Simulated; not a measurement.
# BPO4: a short molecular-dynamics run

A trajectory of BPO4, a randomly packed cell with 6 atoms that was not relaxed first: 40 steps of 1 fs at constant energy, with velocities drawn for 2000 K.

Method: DFT PBE+D3(BJ) with three-body term, plane waves, PAW, scalar-relativistic, no spin polarisation.

The cell holds 6 atoms (BO4P): a = 4.693 Å, b = 4.463 Å, c = 3.499 Å, α = 79.94°, β = 84.33°, γ = 102.46°.

Structure file:

```
P B O
1.0
     4.57785   -1.03391    0.04789
     0.01618    4.45478    0.27620
     0.40818    0.39678    3.45278
P B O
1 1 4
Direct
  0.44993 0.26585 0.88641
  0.86098 0.46079 0.28798
  0.92479 0.13646 0.86717
  0.70149 0.93211 0.43925
  0.06839 0.75783 0.69374
  0.34525 0.70377 0.16026
```

The structure above is the start of the run; the results belong to its end.

| quantity | value |
| --- | --- |
| length | 40 steps of 1 fs |
| temperature, first and last step | 2000 and 12784 K |
| temperature, second half | mean 12619 K, from 8731 to 14537 K |
| potential energy, second half | -1147 meV/atom from the start |
| largest change of the total energy | 12.58 meV/atom |
| mean square displacement, second half | B 2.0, O 0.707, P 0.204 Å² |

The temperature starts at 2000 K and averages 12619 K in the second half, where it ranges from 8731 to 14537 K; the start was no minimum (force components up to 1.4 eV/Å), and the potential energy that it sheds (1147 meV/atom) turns into motion. The total energy strays from its start by at most 12.58 meV/atom, 1.2 % of the mean kinetic energy, which is good for a step of 1 fs. The bonding pattern changes, first at 13.0 fs: B2–O5 forms. Over the second half B atoms stand 1.4 Å (root mean square) from where they began, and the farthest move is 1.9 Å. Settings off the usual here: hamiltonian.dispersion. 40 fs on 6 atoms is far too short and small for converged averages. The k-mesh is coarse for this cell.

Q: Write an input and a launch command for the first run that leads to these results.

The input that was used; it is not the only one that fits:

File input.yaml:

```yaml
crystal:
  lattice:
    - [4.57785, -1.033907, 0.04789]
    - [0.016177, 4.454776, 0.276204]
    - [0.408181, 0.396779, 3.452779]
  atoms:
    - { symbol: P, position: [0.449932, 0.265848, 0.886414] }
    - { symbol: B, position: [0.860977, 0.460786, 0.28798] }
    - { symbol: O, position: [0.924792, 0.136463, 0.867173] }
    - { symbol: O, position: [0.701485, 0.932112, 0.439248] }
    - { symbol: O, position: [0.068387, 0.75783, 0.693745] }
    - { symbol: O, position: [0.345246, 0.703767, 0.160265] }
kpoints:
  mp_grid: { grid: [3, 4, 4] }
magnetization:
  spin_polarized: false
scf:
  occupations: { method: gaussian, width: 0.1 }
hamiltonian:
  pseudopotentials: { kind: paw }
  xc: pbe
  dispersion: d3bjatm
basis:
  ecutwfc: 420
md:
  timestep: 1.0
  n_steps: 40
  ensemble: nve
  temperature: 2000.0
  initial_velocities: maxwell_boltzmann
  seed: 973931
```

Launch:

```bash
> dft run input.yaml --threads 2 --pin off --max-ram 2560MiB --backend cpu --events-out ev --progress --plain --runs-dir out
```

The run behind this (6 atoms in its input) took 66 s (wall time) on 2 threads (processor not recorded). The program was a development build.
